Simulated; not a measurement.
## MgCd2Te3: a bulk modulus from differences

The structure comes from a proposed guess, relaxed at this level; another structure or a mixture of phases may lie lower.

Theory: DFT PBE, scalar-relativistic, plane waves, PAW. Cutoff 420 eV, Γ-centred 8×8×8 mesh (6-atom cell), Gaussian smearing of 0.02 eV, no spin polarisation.

```
Mg Cd Te
1.0
    -2.33040    2.33040    9.84085
     2.33040   -2.33040    9.84085
     2.33040    2.33040   -9.84085
Mg Cd Te
1 2 3
Direct
  0.00000 0.00000 0.00000
  0.33437 0.33437 0.00000
  0.66563 0.66563 0.00000
  0.91918 0.41918 0.50000
  0.58082 0.08082 0.50000
  0.25000 0.75000 0.50000
```

The cell was set to several volumes, with shape and atoms relaxed at each where symmetry leaves them free. Pressure is positive in compression, and energies count from the lowest row.

```csv
row,V (Å³/atom),P (GPa),ΔE (meV/atom),gap on mesh (eV)
1,31.353,5.93,70.4,1.52
2,32.422,4.06,37.3,1.41
3,33.491,?,?,?
4,34.560,1.14,3.7,1.20
5,35.629,0.01,0.0,1.10
6,36.698,-0.95,3.3,1.01
7,37.767,-1.77,12.4,0.92
8,39.192,-2.65,32.2,0.80
```

Problem. Find B = −V·ΔP/ΔV from rows 4 and 6 and from rows 1 and 2, and from the two its slope B′ and its value B0 at zero pressure.

Solution. Rows 4 and 6 give −(34.560 + 36.698)/2 × (-0.95 − (1.14))/(36.698 − 34.560) = 34.8 GPa at a mean pressure of 0.09 GPa. Rows 1 and 2 give −(31.353 + 32.422)/2 × (4.06 − (5.93))/(32.422 − 31.353) = 55.8 GPa at a mean pressure of 4.99 GPa. So B′ = (55.8 − 34.8)/(4.99 − (0.09)) = 4.29 and B0 = 34.8 − 4.29 × (0.09) = 34.4 GPa. A third-order Birch–Murnaghan fit to all the energies gives B0 = 34.6 GPa and B′ = 4.5.

Problem. Estimate the pressure and energy of row 3.

Solution. From row 5, V0 = 35.629 × (1 + (0.01)/34.4) = 35.639 Å³/atom. Murnaghan's form P = (B0/B′)·[(V0/V)^B′ − 1] gives (34.4/4.29) × [(35.639/33.491)^4.29 − 1] = 2.45 GPa; the computed pressure is 2.48 GPa, so the estimate is off by -0.03 GPa. The work of compression from row 4, with the mean of the two pressures, gives ΔE = 3.7 + (2.45 + 1.14)/2 × (34.560 − 33.491)/160.2 × 1000 = 15.7 meV/atom (1 eV/Å³ = 160.2 GPa); the computed value is 15.6 meV/atom.

Problem. Fit the gap against pressure through the other rows and estimate it at the computed pressure of row 3.

Solution. Over the 7 rows the mean pressure is 0.8243 GPa and the mean gap is 1.137 eV. The sums of products of deviations are S_xx = 59.25 and S_xy = 4.848, so the slope is 4.848/59.25 = 0.08182 (r = 0.99, rms misfit 0.03 eV). At 2.48 GPa the line gives 1.137 + (0.08182) × (2.48 − 0.8243) = 1.27 eV. The computed value is 1.30 eV, so the line is off by -0.03 eV, no more than the largest miss among the fitted rows (0.05 eV).

These runs have no spin–orbit coupling, which can matter for Te. Kohn–Sham gaps at this level usually fall short of measured ones. The missing spin–orbit coupling can work the other way here. All volumes keep the k mesh of the relaxed cell. A later test with randomly moved atoms came back to the same energy, though modes that don't fit the test's cell weren't probed.

Wall time of the runs with 6 atoms in the input, where recorded: PBE cell relaxation (2 runs), 63 s to 3 min each; PBE fixed-volume relaxation (7 runs), 68 s to 2.7 min each. They ran on one thread of Intel Xeon 6975P-C (Granite Rapids). Launch command: `dft run input.yaml --threads 1 --pin off --max-ram 2560MiB --backend cpu --events-out ev --progress --plain --runs-dir out`. This isn't a like-for-like benchmark. The hosts were shared, so the times are rough. The program was a development build.
